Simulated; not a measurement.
**zincblende-structured LuN**

Method: PBEsol, scalar-relativistic; no spin polarisation; PAW, 420 eV, 10×10×10 k-mesh, Gaussian smearing of 0.05 eV; PAW files: the program's generated set soft_2.

```cif
data_structure
_symmetry_space_group_name_H-M 'P 1'
_symmetry_Int_Tables_number 1
_cell_length_a 3.5873
_cell_length_b 3.5873
_cell_length_c 3.5873
_cell_angle_alpha 60.000
_cell_angle_beta 60.000
_cell_angle_gamma 60.000
_cell_volume 32.64
loop_
_atom_site_label
_atom_site_type_symbol
_atom_site_fract_x
_atom_site_fract_y
_atom_site_fract_z
_atom_site_occupancy
Lu1 Lu 0.00000 0.00000 0.00000 1
N1 N 0.25000 0.25000 0.25000 1
```

The start was a prototype's sites filled with these elements. The Crystallography Open Database lists the compound in space group Fm-3m (rock salt), so this is a trial structure.

The cell is relaxed to zero pressure at this level.

| Property | Result |
| --- | --- |
| Space group | F-43m (No. 216) |
| Volume | 16.32 Å³/atom |
| f electrons (orthogonalised atomic orbitals) | Lu 13.97 |
| Formation energy from the elements (0 K, uncorrected) | -1.62 eV/atom |
| Pressure derivative B0′ | 4.0 |
| Elastically stable | yes |

Problem. Fill in the shear modulus (Hill) (PBEsol).

Solution. 40 GPa.

Problem. Estimate the bulk modulus (Birch–Murnaghan) at this level of theory (PBEsol).

Solution. 131 GPa.

Problem. What does PBEsol give for the band gap?

Solution. 2.16 eV.

Formal charges Lu³⁺, N³⁻ balance and leave closed shells on every ion, so a band insulator is expected, and the gap is 2.16 eV.

Within 0.6 eV of the edges the projected states are 79 % N 2p at the top of the valence band and 86 % Lu 5d at the bottom of the conduction band. Crossing the gap moves an electron from the anion's filled p shell to the metal's empty orbitals, as in polar semiconductors.

Semilocal functionals underestimate band gaps, commonly by a third or more. Spin–orbit coupling, which matters for such heavy elements, is left out.

Wall times with 2 atoms in the input, where recorded: PBEsol single point (5 runs), 0.73 to 1.8 s each; PBEsol elastic-constant run, 29 s. They ran on 4 threads (processor not recorded). The times give a sense of scale, and aren't a controlled comparison. The program was a development build.
